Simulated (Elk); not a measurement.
# Eigenvalues along a path: a virtual crystal with nuclear charges 47.53, 8.47

```
cell (Å)
  0.0000 2.2041 2.2041
  2.2041 0.0000 2.2041
  2.2041 2.2041 0.0000
atom  nuclear charge  fractional position
  1  47.53  0.0000 0.0000 0.0000
  2  8.47  0.5000 0.5000 0.5000
```

The cell is a prototype at a set volume, not relaxed; it needn't be the stable phase.

Computed with Elk 11.2.3 (with local patches); functional TB-mBJ, scalar-relativistic. Settings: a Γ-centred 12×12×12 k mesh, Fermi–Dirac smearing of 0.027 eV, R·Kmax = 7.5, lmax = 8, sphere radii Z=47.53 1.98, Z=8.47 1.98 bohr, no spin polarisation. Methods: all-electron APW+lo with Dirac cores.

Fractional nuclear charges stand for the mean of neighbouring elements (virtual-crystal approximation).

The Elk basis is close to the shipped one, so empty levels can be off by a tenth of an eV or more.

Path points, in fractions of the reciprocal vectors: Γ (0.000, 0.000, 0.000), X (0.500, 0.000, 0.500), U (0.625, 0.250, 0.625), K (0.375, 0.375, 0.750), L (0.500, 0.500, 0.500), W (0.500, 0.250, 0.750). The distance column jumps between branches of the path. Levels in eV from the valence-band top; bands 4 to 13, counted from the lowest band of the run. The gap is 2.20 eV.

```
# k(1/Å) point b4 b5 b6 b7 b8 b9 b10 b11 b12 b13
0.000 Γ -22.50 -4.17 -4.17 -4.17 -3.80 -3.80 -3.35 -3.35 -3.35 2.20
0.136 - -22.49 -4.34 -4.22 -4.22 -4.18 -3.79 -3.27 -3.27 -2.87 2.37
0.271 - -22.44 -5.04 -4.33 -4.33 -4.23 -3.77 -3.10 -3.10 -2.36 2.89
0.407 - -22.38 -5.64 -4.44 -4.44 -4.28 -3.70 -2.92 -2.92 -2.00 3.66
0.543 - -22.31 -6.11 -4.53 -4.53 -4.39 -3.65 -2.77 -2.77 -1.82 4.59
0.679 - -22.24 -6.39 -4.55 -4.55 -4.50 -3.60 -2.68 -2.68 -1.77 5.56
0.814 - -22.18 -6.47 -4.61 -4.52 -4.52 -3.54 -2.66 -2.66 -1.86 6.49
0.950 - -22.14 -6.37 -4.71 -4.43 -4.43 -3.48 -2.72 -2.72 -2.08 7.33
1.086 - -22.11 -6.11 -4.79 -4.30 -4.30 -3.44 -2.84 -2.84 -2.43 8.06
1.222 - -22.09 -5.78 -4.85 -4.15 -4.15 -3.40 -2.98 -2.98 -2.82 8.66
1.357 - -22.09 -5.51 -4.87 -4.05 -4.05 -3.38 -3.11 -3.07 -3.07 9.08
1.425 X -22.09 -5.47 -4.88 -4.03 -4.03 -3.38 -3.16 -3.09 -3.09 9.14
1.488 - -22.09 -5.47 -4.90 -4.14 -4.04 -3.26 -3.13 -3.09 -3.08 9.16
1.614 - -22.08 -5.50 -5.08 -4.59 -4.09 -3.11 -3.03 -2.93 -2.74 9.34
1.740 - -22.06 -5.54 -5.41 -5.06 -4.04 -3.14 -2.95 -2.69 -2.16 9.68
1.866 - -22.03 -5.79 -5.58 -5.46 -3.91 -3.19 -2.84 -2.47 -1.58 10.15
1.929 U -22.02 -5.97 -5.64 -5.60 -3.84 -3.24 -2.78 -2.39 -1.30 10.40
2.802 K -22.02 -5.97 -5.64 -5.60 -3.84 -3.24 -2.78 -2.39 -1.30 10.40
2.940 - -22.00 -6.32 -5.96 -5.63 -3.65 -3.32 -2.65 -2.24 -0.77 10.65
3.077 - -22.00 -6.57 -6.18 -5.62 -3.48 -3.42 -2.57 -2.16 -0.36 9.68
3.214 - -22.01 -6.69 -6.30 -5.57 -3.53 -3.38 -2.51 -2.14 -0.12 8.55
3.352 - -22.06 -6.67 -6.30 -5.47 -3.64 -3.37 -2.51 -2.18 -0.07 7.46
3.489 - -22.12 -6.50 -6.20 -5.33 -3.75 -3.40 -2.55 -2.27 -0.22 6.41
3.627 - -22.20 -6.19 -5.99 -5.14 -3.86 -3.51 -2.64 -2.40 -0.55 5.41
3.764 - -22.29 -5.76 -5.68 -4.93 -3.95 -3.64 -2.77 -2.55 -1.02 4.46
3.902 - -22.37 -5.27 -5.26 -4.69 -4.05 -3.79 -2.93 -2.73 -1.59 3.60
4.039 - -22.44 -4.78 -4.72 -4.44 -4.11 -3.90 -3.10 -2.93 -2.22 2.87
4.176 - -22.49 -4.28 -4.25 -4.23 -4.15 -3.94 -3.27 -3.17 -2.88 2.38
4.314 Γ -22.50 -4.17 -4.17 -4.17 -3.80 -3.80 -3.35 -3.35 -3.35 2.20
4.444 - -22.49 -4.28 -4.23 -4.23 -4.04 -4.04 -3.34 -3.01 -3.01 2.36
4.574 - -22.45 -4.62 -4.62 -4.58 -4.04 -4.04 -3.31 -2.50 -2.50 2.80
4.704 - -22.38 -5.04 -5.04 -5.03 -3.95 -3.95 -3.23 -1.98 -1.98 3.43
4.834 - -22.30 -5.53 -5.43 -5.43 -3.85 -3.85 -3.12 -1.49 -1.49 4.18
4.964 - -22.22 -6.01 -5.77 -5.77 -3.73 -3.73 -2.98 -1.05 -1.05 4.97
5.094 - -22.13 -6.44 -6.04 -6.04 -3.61 -3.61 -2.82 -0.66 -0.66 5.76
5.223 - -22.05 -6.79 -6.26 -6.26 -3.51 -3.51 -2.68 -0.35 -0.35 6.48
5.353 - -21.99 -7.02 -6.40 -6.40 -3.42 -3.42 -2.55 -0.13 -0.13 7.08
5.483 - -21.96 -7.15 -6.47 -6.47 -3.39 -3.39 -2.49 -0.01 -0.01 7.45
5.548 L -21.96 -7.16 -6.48 -6.48 -3.38 -3.38 -2.48 0.00 0.00 7.51
5.615 - -21.96 -7.15 -6.48 -6.48 -3.38 -3.38 -2.48 -0.03 -0.01 7.55
5.750 - -21.96 -7.06 -6.43 -6.41 -3.40 -3.37 -2.50 -0.26 -0.08 7.88
5.884 - -21.97 -6.89 -6.33 -6.30 -3.45 -3.37 -2.55 -0.68 -0.23 8.48
6.019 - -21.98 -6.67 -6.18 -6.14 -3.51 -3.36 -2.62 -1.20 -0.43 9.27
6.153 - -21.99 -6.45 -5.99 -5.94 -3.54 -3.35 -2.70 -1.75 -0.67 10.17
6.287 - -22.00 -6.27 -5.77 -5.76 -3.51 -3.31 -2.79 -2.28 -0.91 10.71
6.422 - -22.01 -6.16 -5.61 -5.61 -3.39 -3.22 -2.92 -2.75 -1.09 10.78
6.556 W -22.01 -6.10 -5.55 -5.55 -3.20 -3.07 -3.03 -3.03 -1.15 10.82
6.686 - -22.02 -6.02 -5.58 -5.49 -3.21 -3.19 -3.09 -2.98 -1.26 10.63
6.815 - -22.04 -5.74 -5.57 -5.37 -3.38 -3.22 -3.09 -2.98 -1.55 10.18
6.945 - -22.06 -5.54 -5.31 -5.22 -3.60 -3.22 -3.09 -3.01 -2.01 9.71
7.074 - -22.08 -5.50 -5.04 -4.75 -3.83 -3.23 -3.10 -3.06 -2.58 9.35
7.204 - -22.09 -5.47 -4.90 -4.18 -4.00 -3.28 -3.10 -3.09 -3.08 9.16
7.269 X -22.09 -5.47 -4.88 -4.03 -4.03 -3.38 -3.16 -3.09 -3.09 9.14
```

Time and hardware: the Elk run behind this (2 atoms in its input) took 82 s on one thread of Arm Neoverse N1. The command was `OMP_NUM_THREADS=1 elk`. The host was shared with other jobs.
